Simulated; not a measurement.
Formation energy of MoP in the zincblende structure

Computed with an electronic-structure code (plane waves, PAW, 420 eV cutoff): PBEsol, scalar-relativistic, no spin polarisation, Γ-centred 12×12×12 mesh, 0.05 eV Gaussian smearing. The datasets are the program's generated set soft_2.

This is a trial structure; measured cells of the compound in the Crystallography Open Database are in space group P-6m2.

It takes space group F-43m (No. 216, cubic). The conventional cell has a = 5.349 Å, b = 5.349 Å, c = 5.349 Å, α = 90.00°, β = 90.00°, γ = 90.00°. Around Mo (site symmetry -43m) lie 4 P at 2.32 Å. P (site symmetry -43m) is surrounded by 4 Mo at 2.32 Å. (Neighbours are counted to 15 % beyond the shortest distance.)

The elements were computed in their standard states with the same datasets, cutoff and functional. Total energies depend on the potentials used, so only differences within one code and one set of settings carry meaning.

Energy of the relaxed cell (2 atoms, smearing extrapolated to zero): -5636.921 eV. Elements, in eV/atom: Mo -4897.469, P -740.037.

Problem. What is the formation energy?

Solution. [-5636.921 − (1 × -4897.469 + 1 × -740.037)] / 2 = 0.29 eV/atom, or 28 kJ per mole of atoms.

The value is for 0 K, without zero-point energy. A positive value means that this structure is unstable even against the elements at this level.

With 19 valence electrons in the calculation's cell and no magnetic order, the bands, two electrons each, can't all be full or empty: band theory demands a metal. (Only strong correlation, outside this picture, could make a Mott insulator of it.)

Spin polarisation wasn't tried.

The PBEsol single point behind this (2 atoms in its input) needed 9.7 s on 4 threads of Arm Neoverse N1. Command: `dft run input.yaml --threads 4 --pin off --max-ram 4096MiB --backend cpu --events-out ev --progress --plain --runs-dir out`. The host was shared with other jobs. The program was a development build.
